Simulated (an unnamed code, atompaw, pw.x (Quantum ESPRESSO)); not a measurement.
## What a changed setting does to a pw.x run (fcc Pd)

Potential: PAW, atompaw 4.2.0.5, LDA (PW92); core [Ar] 3d10, reference 4s2 4p6 4d10 5s0 5p0; waves: 4s (bound): rc 1.50 bohr; 5s (bound, empty): rc 1.50 bohr; 4p (bound): rc 1.80 bohr; 5p (bound, empty): rc 2.35 bohr; 4d (bound): rc 1.90 bohr; 4d channel at 1.8 Ry: rc 2.35 bohr; local part: bessel scheme, radius 1.60 bohr; core correction: smooth core density matched at 1.80 bohr; augmentation: sinc compensation charge, radius 1.75 bohr; PAW radius 2.35 bohr; waves and projectors: custom rrkj vanderbiltortho.

The reference run (k-mesh 15³, cutoffs 85/850 Ry, Fermi–Dirac 0.01 Ry, mixing_beta 0.4, conv_thr 1e-9, no spin) gives 0.69 GPa at 14.233 Å³/atom, where all-electron LAPW gives -0.81 GPa. This run, with its own iteration cap, changes electron_maxstep to 6, a wrong or extreme entry chosen on purpose.

```
&control
  calculation='scf', prefix='x', pseudo_dir='./', outdir='./tmp', tstress=.true., disk_io='none'
/
&system
  ibrav=0, nat=1, ntyp=1, ecutwfc=85, ecutrho=850, nbnd=17,
  occupations='smearing', smearing='fd', degauss=0.01
/
&electrons
  conv_thr=1e-09, mixing_beta=0.4, electron_maxstep=6
/
ATOMIC_SPECIES
Pd 1.0 Pd.UPF
CELL_PARAMETERS angstrom
  0.00000000 1.92348506 1.92348506
  1.92348506 0.00000000 1.92348506
  1.92348506 1.92348506 0.00000000
ATOMIC_POSITIONS crystal
Pd 0.0000 0.0000 0.0000
K_POINTS automatic
15 15 15 0 0 0
```

```bash
pw.x < Pd.scf.in > Pd.scf.out
```

**Question.** How does the run end?

**Answer.** It does not reach self-consistency within its iteration cap.

```
Message from routine setup:
     using ibrav=0 with symmetry is DISCOURAGED, use correct ibrav instead
     lattice parameter (alat)  =       5.1405  a.u.
     unit-cell volume          =      96.0490 (a.u.)^3
     number of electrons       =        18.00
     number of Kohn-Sham states=           17
     kinetic-energy cutoff     =      85.0000  Ry
     charge density cutoff     =     850.0000  Ry
     scf convergence threshold =      1.0E-09
     Exchange-correlation= SLA PW NOGX NOGC
     number of k points=   120  Fermi-Dirac smearing, width (Ry)=  0.0100
     iteration #  1     ecut=    85.00 Ry     beta= 0.40
     total energy              =    -502.45576897 Ry
     estimated scf accuracy    <       0.27218197 Ry
     iteration #  2     ecut=    85.00 Ry     beta= 0.40
     total energy              =    -502.51436563 Ry
     estimated scf accuracy    <       0.02946397 Ry
     iteration #  3     ecut=    85.00 Ry     beta= 0.40
     total energy              =    -502.51454804 Ry
     estimated scf accuracy    <       0.00667774 Ry
     iteration #  4     ecut=    85.00 Ry     beta= 0.40
     total energy              =    -502.51497084 Ry
     estimated scf accuracy    <       0.00005932 Ry
     iteration #  5     ecut=    85.00 Ry     beta= 0.40
     total energy              =    -502.51499621 Ry
     estimated scf accuracy    <       0.00000533 Ry
     iteration #  6     ecut=    85.00 Ry     beta= 0.40
     total energy              =    -502.51499756 Ry
     estimated scf accuracy    <       0.00000384 Ry
     convergence NOT achieved after   6 iterations: stopping
     Message from routine punch:
     Nothing written, as per user request (disk_io='none')
```

The run took about 20 s on one core of a shared host (AMD EPYC 7R13 Processor, 48 threads, 185 GiB, load 18).

Quantum ESPRESSO was version 7.5.
